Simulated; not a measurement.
Computed with an electronic-structure code, DFT PBE, scalar-relativistic, plane waves, PAW. All cells share a 420 eV cutoff and Γ-centred k meshes spaced about 0.3 Å⁻¹ or finer (0.25 for metals, 2π included). No spin polarisation.

These are static total energies at zero pressure.

Compare these two cells of GaP₂, each relaxed at this level.

A.

Space group P-3m1 (No. 164). a = 3.815 Å, b = 3.815 Å, c = 10.142 Å, α = 90.00°, β = 90.00°, γ = 120.00°
| atom | site | symmetry | x | y | z |
| --- | --- | --- | --- | --- | --- |
| Ga | 2d | 3m. | 0.6667 | 0.3333 | 0.7072 |
| P | 2d | 3m. | 0.3333 | 0.6667 | 0.0433 |
| P | 2d | 3m. | 0.6667 | 0.3333 | 0.3629 |

B.

Space group R-3m:H (No. 166). a = 3.837 Å, b = 3.837 Å, c = 30.023 Å, α = 90.00°, β = 90.00°, γ = 120.00°
| atom | site | symmetry | x | y | z |
| --- | --- | --- | --- | --- | --- |
| Ga | 6c | 3m | 0.3333 | 0.6667 | 0.9309 |
| P | 6c | 3m | 0.3333 | 0.6667 | 0.8479 |
| P | 6c | 3m | 0.6667 | 0.3333 | 0.9530 |

Question: Which is lower in energy, and by how much?

Answer: B is lower, by 20 meV/atom. A has space group P-3m1 (No. 164), 21.3 Å³/atom and no gap on its mesh; B has space group R-3m (No. 166), 21.3 Å³/atom and no gap. Counting P atoms around Ga (those within 1.25 times the shortest such distance or 1.15 times the sum of covalent radii; a plus sign parts nearer from farther groups), A has Ga 3+1 and B has Ga 4. A and B both hold P–P nets. Even the lower one lies +0.03 eV/atom against the reference forms of the elements (uncorrected), so neither is stable at this level. In A, around Ga lie 3 P at 2.31 Å and 1 P at 2.53 Å; P on its first site is surrounded by 3 P at 2.37 Å and 1 Ga at 2.53 Å; P on its second site has 3 Ga at 2.31 Å. In B, around Ga lie 3 P at 2.31 Å and 1 P at 2.49 Å; P on its first site has 3 P at 2.38 Å and 1 Ga at 2.49 Å; P on its second site has 3 Ga at 2.31 Å. Both come from trial cells of a structure search, whose lowest cell (marcasite type, Pnnm, 18.4 Å³/atom) lies 73 meV/atom below the lower of the two.

The k mesh leaves some 4 meV/atom of noise in the energy of each metallic cell. Weakly bound directions are ill-defined at this level, which has no dispersion term (P-3m1, R-3m), and this can change margins and order among such cells. Cells relaxed within their symmetry can be saddle points. Some structure types and database cells were kept out of the candidates from the start, so a known form may be missing.

Timing: 3 of the runs behind this (PBE cell relaxation; inputs of 6 atoms) took 43 s to 2.4 min of wall time each, on one thread of Intel Xeon 6975P-C (Granite Rapids). Launch command: `dft run input.yaml --threads 1 --pin off --max-ram 2560MiB --backend cpu --events-out ev --progress --plain --runs-dir out`. The hosts were shared with other jobs. The program was a development build.
